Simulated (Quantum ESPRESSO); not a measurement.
## HfGe in Quantum ESPRESSO: the effect of dispersion

Crystal: HfGe.

```
CELL_PARAMETERS angstrom
3.59577 0.00000 0.00000
0.00000 3.59577 0.00000
0.00000 0.00000 3.59577
ATOMIC_POSITIONS crystal
Hf 0.00000 0.00000 0.00000
Ge 0.50000 0.50000 0.50000
```

The cell was built by a generator and needn't be a form met in nature.

Alike in all runs:

* Program: Quantum ESPRESSO 7.5
* Task: phonons
* Potentials or basis: GBRV 1.5 PBE
* Cutoff: 612 eV
* Density cutoff: 4898 eV
* k mesh: 7 × 7 × 7
* Occupations: cold, width 0.2 eV
* Spin: no spin polarisation

Each run relaxes the cell or the atoms first.

| dispersion | functional | relaxed volume (Å³/atom) | highest phonon frequency (cm⁻¹) |
| --- | --- | --- | --- |
| none | PBE | 18.80 | 145 |
| D2 | PBE | ? | ? |
| D3(BJ) two-body | PBE | 18.19 | 158 |
| rVV10 | rPW86PBE | 19.10 | 140 |
| rev-vdW-DF2 | rev-vdW-DF2 | 18.28 | 168 |

Q: What does the run with dispersion D2 give?

A: Relaxed volume 18.25 Å³/atom; highest phonon frequency 145 cm⁻¹.

Caveats: the mesh is thin for the phonons of a metal; the volume moved by over 15 % at a fixed basis, so the end points are rough; pairwise dispersion overbinds metals, which lowers pressure and volume (some runs); the potentials were made for another functional, which shifts forces and pressure (some runs); before the sum rule the acoustic modes lie tens of cm⁻¹ from zero, a sign that the density grid also shifts the optical modes (some runs).

Cost: 5 timed runs behind this needed 3.7 to 8 min of wall time each (median 4.2 min), on one thread of Arm Neoverse V2. For example: PBE phonon run, 3.9 min; PBE+D2 phonon run, 4.2 min; rev-vdW-DF2 phonon run, 8 min. The times give a sense of scale, and aren't a controlled comparison. The hosts were shared with other jobs.
